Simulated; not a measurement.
Input and command of a calculation (plane waves; scalar-relativistic PAW potentials unless the input names others):

```yaml
crystal:
  lattice:
    - [4.8163024322, 0.0, 0.0]
    - [-2.4081512161, 4.1710402586, 0.0]
    - [0.0, 0.0, 5.5745343494]
  atoms:
    - { symbol: Pt, position: [0.3333333333, 0.6666666667, 0.75] }
    - { symbol: Pt, position: [0.6666666667, 0.3333333333, 0.25] }
    - { symbol: Pb, position: [0.3333333333, 0.6666666667, 0.25] }
    - { symbol: Pb, position: [0.6666666667, 0.3333333333, 0.75] }
basis:
  ecutwfc: 420
kpoints:
  mp_grid: { grid: [12, 12, 8] }
hamiltonian:
  xc: pbe
  hubbard: { sites: [{ species: Pt, l: d, u_eff: 6.0 }], double_counting: fll }
  dispersion: d3bj
scf:
  occupations: { method: gaussian, width: 0.1 }
  n_extra_bands: 2
output:
  forces: true
  eigenvalues: true
  stress: true
```

```bash
dft run input.yaml --threads 1 --pin off --max-ram 2560MiB --backend cpu --events-out ev --progress --plain --runs-dir out
```

Abridged log:
```
Basis set: ecut = 420 eV, 2203 PW (Γ), exchange–correlation on 72×72×80 points (8 copies of the dense FFT grid, shifted against one another)
Bands: 34, of which v1, the nominal top of the filled ones, is band 32 counted from 1 (31 counted from 0)
Symmetry: 24 space group operations
k-points: 95 of 1152
SCF iter   1: F=—  HF=-48856.758930 eV  |F-HF|=—  |Δ(HF+E_count)|=         —  Δρ=2.69e-2  dr2=1.85e0  ethr=2.88e-3  ⟨swp⟩=1.0  Hψ=16692  notcnv=0
SCF iter   2: F=—  HF=-48856.392843 eV  |F-HF|=—  |Δ(HF+E_count)|=   3.66e-1  Δρ=1.37e-2  dr2=1.66e-1  ethr=2.88e-3  ⟨swp⟩=3.0  Hψ=5901  notcnv=0
SCF iter   3: F=—  HF=-48856.383792 eV  |F-HF|=—  |Δ(HF+E_count)|=   9.05e-3  Δρ=2.25e-3  dr2=6.80e-3  ethr=2.59e-4  ⟨swp⟩=2.7  Hψ=7052  notcnv=0
SCF iter   4: F=—  HF=-48856.383300 eV  |F-HF|=—  |Δ(HF+E_count)|=   4.92e-4  Δρ=3.83e-4  dr2=1.87e-4  ethr=1.06e-5  ⟨swp⟩=2.1  Hψ=4645  notcnv=0
SCF iter   5: F=—  HF=-48856.383332 eV  |F-HF|=—  |Δ(HF+E_count)|=   3.18e-5  Δρ=1.04e-4  dr2=1.89e-5  ethr=2.92e-7  ⟨swp⟩=2.6  Hψ=5512  notcnv=0
SCF iter   6: F=—  HF=-48856.383325 eV  |F-HF|=—  |Δ(HF+E_count)|=   6.80e-6  Δρ=2.43e-5  dr2=6.65e-7  ethr=2.96e-8  ⟨swp⟩=2.1  Hψ=5161  notcnv=0
SCF iter   7: F=-48856.383325 eV  HF=-48856.383325 eV  |F-HF|=6.35e-8  |Δ(HF+E_count)|=   1.14e-7  Δρ=7.93e-6  dr2=9.18e-8  ethr=1.56e-10  ⟨swp⟩=6.3  Hψ=15130  notcnv=0
SCF 1 converged in 7 iterations: F = -48856.383325 eV  dr2 = 9.18e-8
SCF converged after 7 iterations
Free energy (F): -48856.383325 eV
Harris-Foulkes:  -48856.383325 eV  (|F-HF|=6.35e-8)
Internal energy: -48856.374333 eV  (E = F + TS)
E sigma→0 (E₀):  -48856.378829 eV
Entropy (-TS):   -0.008992 eV (-2.248 meV/atom)
Fermi energy:    10.511829 eV
  E_disp       = -1.704631  (pairwise vdW)
--- Forces (eV/Å), atoms counted from 1 ---
  atom   1  Pt     0.00000000     0.00000000     0.00000000
  atom   2  Pt     0.00000000     0.00000000     0.00000000
  atom   3  Pb     0.00000000     0.00000000     0.00000000
  atom   4  Pb     0.00000000     0.00000000     0.00000000
--- Stress (GPa, compression-positive) ---
       -1.473947       0.000000       0.000000
        0.000000      -1.473947       0.000000
        0.000000       0.000000      -1.415259
  P = ⅓ Tr σ = -1.4544 GPa (-14.544 kbar)
Occupation matrices written to <dir>
```

Apart from outputs and the relaxation, which only the reference makes, the input differs from a reference run on usual settings in hamiltonian.hubbard: not typed → {"sites": [{"species": "Pt", "l": "d", "u_eff": 6.0}], "double_counting": "fll"}; scf.n_extra_bands: not typed → 2; hamiltonian.dispersion: not typed → "d3bj". The reference, at the same geometry, ended its own course with pressure 0.00 GPa, largest force 0.000 eV/Å, no gap on the mesh. This run converged in 7 SCF iterations with an energy at zero smearing 538 meV/atom above the reference's (the Hamiltonian itself differs), pressure -1.45 GPa, largest force 0.000 eV/Å, no gap on the mesh.

The run took 30 s on 1 thread of Arm Neoverse V2 (shared host), peak memory 0.78 GiB.